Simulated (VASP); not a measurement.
## CaF2 in VASP 6.6.1, single-point calculation

INCAR

```
SIGMA = 0.02
LREAL = .FALSE.
NELM = 94
LASPH = .TRUE.
NBANDS = 19
GGA = PE
EDIFF = 1E-7
LCHARG = .FALSE.
ISIF = 2
ENCUT = 520
PREC = Accurate
ISMEAR = -1
ISYM = 0
NSW = 0
IBRION = -1
LWAVE = .FALSE.
```

KPOINTS

```
KPOINTS created by Atomic Simulation Environment
0
Gamma
4 4 4
0 0 0
```

POSCAR

```
Ca F
 1.0000000000000000
    -0.1036589739000000    2.6975217891000001    2.6975217891000001
     2.6975217891000001   -0.1036589739000000    2.6975217891000001
     2.6975217891000001    2.6975217891000001   -0.1036589739000000
 Ca  F
   1   2
Cartesian
  0.0000000000000000 -0.0000000000000000  0.0000000000000000
  1.3377056896011803  1.3377056896011803  1.3377056896011805
  3.9536789146988198  3.9536789146988198  3.9536789146988198
```

The recommended PBE PAW datasets give the neutral cell 24 valence electrons.

Command

```
mpirun -np 1 vasp_std
```

Q: How does this run end, and what does it give?

A: It converged. Results: gap between bands v and c on the k mesh 7.17 eV; least direct gap on the k mesh 7.40 eV; pressure 1.0 GPa. Band v is the last that the valence electrons fill when counted band by band, and c is the next.

OSZICAR

```
N       E                     dE             d eps       ncg     rms          rms(c)
DAV:   1     0.210342294570E+03    0.21034E+03   -0.13582E+04  1368   0.128E+03
DAV:   2    -0.751621228589E+01   -0.21786E+03   -0.21111E+03  1606   0.345E+02
DAV:   3    -0.182298414544E+02   -0.10714E+02   -0.10664E+02  1547   0.805E+01
DAV:   4    -0.186263775061E+02   -0.39654E+00   -0.39562E+00  2148   0.118E+01
DAV:   5    -0.186293013127E+02   -0.29238E-02   -0.29237E-02  1547   0.115E+00    0.802E+00
DAV:   6    -0.172982014883E+02    0.13311E+01   -0.55741E+00  1473   0.161E+01    0.302E+00
DAV:   7    -0.172982358986E+02   -0.34410E-04   -0.12038E-01  1555   0.336E+00    0.173E+00
DAV:   8    -0.173179286666E+02   -0.19693E-01   -0.40653E-02  1451   0.217E+00    0.223E-01
DAV:   9    -0.173202088089E+02   -0.22801E-02   -0.73753E-03  1682   0.636E-01    0.129E-01
DAV:  10    -0.173210853865E+02   -0.87658E-03   -0.17044E-03  1443   0.323E-01    0.209E-02
DAV:  11    -0.173211027130E+02   -0.17327E-04   -0.95752E-05  1570   0.815E-02    0.123E-02
DAV:  12    -0.173211054943E+02   -0.27813E-05   -0.14989E-05  1700   0.393E-02    0.340E-03
DAV:  13    -0.173211051219E+02    0.37244E-06   -0.18371E-06  1597   0.131E-02    0.269E-03
DAV:  14    -0.173211053120E+02   -0.19009E-06   -0.91268E-07  1455   0.664E-03    0.192E-04
DAV:  15    -0.173211053536E+02   -0.41608E-07   -0.10844E-08  1091   0.123E-03
   1 F= -.17321105E+02 E0= -.17321105E+02  d E =-.597091E-13
```

On sound settings PBE gives a gap of 7.17 eV on its mesh and a pressure of 1.0 GPa for the intended cell.

Time and hardware: the VASP run behind this (3 atoms in its input) took 28 s on one MPI rank of Intel Xeon Platinum 8488C. The host was shared, so the time is rough.
